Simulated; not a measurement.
NiBi: reading a single point

```
Bi Ni
1.0
     4.50633    0.00000    0.00000
    -2.25316    3.90260    0.00000
     0.00000    0.00000    5.63545
Bi Ni
2 2
Direct
  0.33330 0.66670 0.25000
  0.66660 0.33330 0.75000
  0.00000 0.00000 0.00000
  0.00000 0.00000 0.50000
```

The numbers come from plane-wave PAW DFT: PBE, no spin polarisation, 420 eV, 9×9×6 Γ-centred k points, gaussian occupations (width 0.023 eV). Nothing was relaxed.

**Stress.** The pressure is -11.8 GPa (compression positive), so with the atoms held at these fractions the cell would first shrink.
**Charges.** Bader charges in e: Ni -0.18, Bi +0.18. In the mean Bi gives up most and Ni takes most, against the order of Pauling's electronegativities.
**Electronic structure.** It is a metal, with about 3.8 states/eV a cell as the mean within 0.25 eV of the Fermi level, mostly Ni d (61 %) and Bi p (32 %).
**Forces.** The forces vanish by the symmetry of the sites.
**Contacts.** Ni–Ni at 2.82 Å: least valence density 0.19 e/Å³ and ELF 0.28 there. Bi–Ni at 2.96 Å: least valence density 0.21 e/Å³ and ELF 0.30 there. These are pseudo-fields; inside the PAW spheres they differ from the all-electron ones.

Origin: a known structure type with other elements, at an estimated volume, so it need not be a known compound. Caveats: no spin polarisation, so a magnetic state may lie lower.

The run behind this (4 atoms in its input) needed 35 s (wall time) on one thread (processor not recorded). The program was a development build.
